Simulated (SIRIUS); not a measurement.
Runs of SIRIUS 7.10.0 on NbTe2. Symmetry: C2/m, No. 12, monoclinic system. The conventional cell has a = 7.177 Å, b = 4.400 Å, c = 5.061 Å, α = 90.00°, β = 90.04°, γ = 90.00°. Nb (site symmetry 2/m) has 6 Te at 2.68 to 2.97 Å as nearest neighbours. Te (site symmetry m) is surrounded by 3 Nb at 2.68 to 2.97 Å. The cell was built by a generator and isn't the measured one.

| potentials or basis | cutoff (eV) | radial cutoff for the potentials' integrals | gap on the mesh (eV) | pressure (GPa) | largest force (eV/Å) |
| --- | --- | --- | --- | --- | --- |
| SSSP 1.3.0 PBE efficiency | 828 | - | none | 3.7 | 1.43 |
| PseudoDojo 0.4 PBE stringent (scalar relativistic) | 1472 | 6.5 bohr | none | 3.7 | 1.39 |
| PseudoDojo 0.4.1 PBE standard (scalar relativistic) | 1127 | 6.5 bohr | none | (a) | 1.40 |
| SG15 1.2 PBE (norm-conserving) | 1127 | 6.5 bohr | none | 3.8 | 1.40 |
| SPMS 1.0 PBE (norm-conserving) | 1127 | 6.5 bohr | none | 3.8 | 1.40 |
| JTH 2.0 PBE (PAW) | 557 | - | none | 3.7 | 1.42 |
| in-house norm-conserving set, PBE (scalar relativistic) | 1127 | 6.5 bohr | none | 3.7 | 1.40 |

Alike in all rows: task single point; level PBE; no spin polarisation; cell as given; k mesh 3 × 3 × 2; smearing fermi-dirac 0.05 eV; the mesh is coarse, so values aren't converged.

**Question.** Fill in the values left out.

**Answer.** (a) 3.9.

Caveats: all runs use coarse meshes; forces of over 1 eV/Å show positions far from the minimum, so gaps and moduli don't describe the material at rest.

A k mesh can miss the band edges, and the runs leave out spin-orbit coupling on Nb, Te.

A gap of «none» marks a metal or a gap under the smearing width.

The runs don't all hold the same shells in valence.

Timing: 7 timed runs behind this (PBE single point; inputs of 3 atoms) took 29 s to 1.8 min of wall time each (median 58 s), on one thread of Arm Neoverse V2. The hosts were shared, so the times are rough.
